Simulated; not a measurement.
**A small benchmark: dipole moment**

8 molecules of light elements (H to F); the dipole moment in D, computed less measured. Shapes, held fixed at every level: PBE0-D4/def2-TZVP. No vibrational averaging. Dipoles are compared by magnitude; molecules under 1 D, whose direction can flip, are left out. Programs: an electronic-structure code. Measured values: NIST CCCBDB.

Levels: A = PBE-D4/def2-TZVPP; B = r2SCAN-D4/def2-TZVPP; C = B3LYP-D4/def2-TZVPP; D = wB97M-V/def2-TZVPP.

```tsv
molecule	measured	A	B	C	D
HCN (hydrogen cyanide)	2.98	-0.06	+0.04	+0.05	+0.06
HNC (hydrogen isocyanide)	3.05	+0.09	+0.09	+0.03	+0.02
C2H2O (ethenone)	1.42	-0.09	-0.01	+0.03	-0.02
CH3F (fluoromethane)	1.85	-0.18	-0.12	-0.05	-0.07
CH4O (methanol)	1.70	-0.14	-0.10	-0.06	-0.06
C3H2N2 (malononitrile)	3.73	+0.04	+0.15	+0.13	+0.13
C3H3NO (oxazole)	1.50	+0.06	+0.07	+0.06	+0.07
C3H6O (acetone)	2.88	-0.02	+0.09	+0.11	+0.11
```

Which level does best on this set, which worst, and which err to one side?


| level | kind | mean error | mean absolute error | worst case |
| --- | --- | --- | --- | --- |
| PBE-D4/def2-TZVPP | GGA | -0.038 | 0.085 | CH3F |
| r2SCAN-D4/def2-TZVPP | meta-GGA | +0.026 | 0.084 | C3H2N2 |
| B3LYP-D4/def2-TZVPP | global hybrid | +0.037 | 0.065 | C3H2N2 |
| wB97M-V/def2-TZVPP | range-separated hybrid | +0.030 | 0.068 | C3H2N2 |

On this set B3LYP-D4/def2-TZVPP has the smallest mean absolute error and PBE-D4/def2-TZVPP the largest. Without CH3F the largest would be that of r2SCAN-D4/def2-TZVPP. B3LYP-D4/def2-TZVPP is too high in 6 of 8. The smallest two are near a tie. The largest two are near a tie. The set is small.

Cost: 40 timed runs behind this (inputs of 3 to 10 atoms) needed 0.3 s to 2.3 min of wall time each (median 2.4 s), on 2 to 4 threads of AMD EPYC 7R13 or Arm Neoverse V1 (where recorded). Of these: PBE-D4/def2-TZVPP single point (8 runs), 0.3 to 2.9 s each; PBE0-D4/def2-TZVP vibrational analysis (8 runs), 2.4 s to 2.3 min each. The times give a sense of scale, and aren't a controlled comparison. Some hosts were shared, so the times are rough. The program was a development build.
